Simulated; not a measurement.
Cr2Si6Mo: rattling a relaxed structure

The cell was found from a structure generator's guess, not taken from experiment.

The calculation used DFT PBE, scalar-relativistic, plane waves, PAW. Settings: cutoff 420 eV, Γ-centred mesh 10×10×6 on the computed 9-atom cell, Gaussian smearing of 0.01 eV; no spin polarisation.

The cell below (9 atoms, space group C222 (No. 21)) is relaxed within its symmetry.

```cif
data_structure
_symmetry_space_group_name_H-M 'P 1'
_symmetry_Int_Tables_number 1
_cell_length_a 4.4844
_cell_length_b 4.4844
_cell_length_c 6.4422
_cell_angle_alpha 90.000
_cell_angle_beta 90.000
_cell_angle_gamma 119.699
_cell_volume 112.54
loop_
_atom_site_label
_atom_site_type_symbol
_atom_site_fract_x
_atom_site_fract_y
_atom_site_fract_z
_atom_site_occupancy
Cr1 Cr 0.00000 0.50000 0.33513 1
Cr2 Cr 0.50000 0.00000 0.66487 1
Si1 Si 0.83994 0.67082 0.66112 1
Si2 Si 0.16645 0.83355 0.00000 1
Si3 Si 0.67082 0.83994 0.33888 1
Si4 Si 0.16006 0.32918 0.66112 1
Si5 Si 0.83355 0.16645 0.00000 1
Si6 Si 0.32918 0.16006 0.33888 1
Mo1 Mo 0.50000 0.50000 0.00000 1
```

For the test it was strained at random (σ = 1.5 % a component), the atoms were moved at random (σ = 0.05 Å), and all was relaxed again on a coarse 6×6×4 mesh (in the run’s order of axes) with 0.20 eV smearing, with no symmetry imposed.

Trial moments died out on the coarse mesh, so the last step has no spin; another magnetic start might hold.

Question: What happens?

Answer: It returns, within 1 meV/atom of the unmoved cell on that mesh and with the same symmetry when read at 0.1 Å. No instability shows in this cell; modes of other wave vectors, which need another repeat, aren't tested.

Wall time of the runs with 9 atoms in the input, where recorded: PBE single point (2 runs), 3.7 to 29 s each; PBE cell relaxation (2 runs), 48 to 58 s each. They ran on 4 threads of Intel Xeon at 2.7 GHz. Launch command: `dft run input.yaml --threads 4 --pin off --max-ram 8192MiB --backend cpu --events-out ev --progress --plain --runs-dir out`. The times give a sense of scale, and aren't a controlled comparison. The hosts were shared, so the times are rough. The program was a development build.
